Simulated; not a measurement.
## Relaxing PdC

Level of theory: DFT PBE, scalar-relativistic, plane waves, PAW. Cutoff 420 eV, Γ-centred k mesh, Gaussian smearing, no spin polarisation in the final step.

A relaxed cell is given with its space group left out.

```yaml
crystal:
  lattice:
    - [2.73569, 0.00000, 0.00000]
    - [0.00000, 2.73569, 0.00000]
    - [0.00000, 0.00000, 6.33709]
  atoms:
    - { symbol: Pd, position: [0.50000, 0.00000, 0.00000] }
    - { symbol: Pd, position: [0.00000, 0.50000, 0.50000] }
    - { symbol: C, position: [0.00000, 0.00000, 0.25000] }
    - { symbol: C, position: [0.00000, 0.00000, 0.75000] }
```

Energies over the elements count from the elements' standard structures at the same level, with no empirical corrections.

What space group does it have?

P4_2/mmc (No. 131). Conventional cell: a = 2.736 Å, c = 6.337 Å. Pd is coordinated by 4 C at 2.09 Å; C has 4 Pd at 2.09 Å.

How far does it lie from the elements in energy?

1.34 eV/atom.

Is it a metal?

Yes, bands cross the Fermi level on the 16×16×8 mesh.

The final run used a 16×16×8 mesh on its 4-atom cell and 0.10 eV smearing. The k mesh leaves about 4 meV/atom of noise in metals. The cell came from a trial start, so PdC may not exist in this structure.

Cost: 3 runs of about 1 core-minutes in all, on Intel Xeon 6975P-C (Granite Rapids) (shared hosts).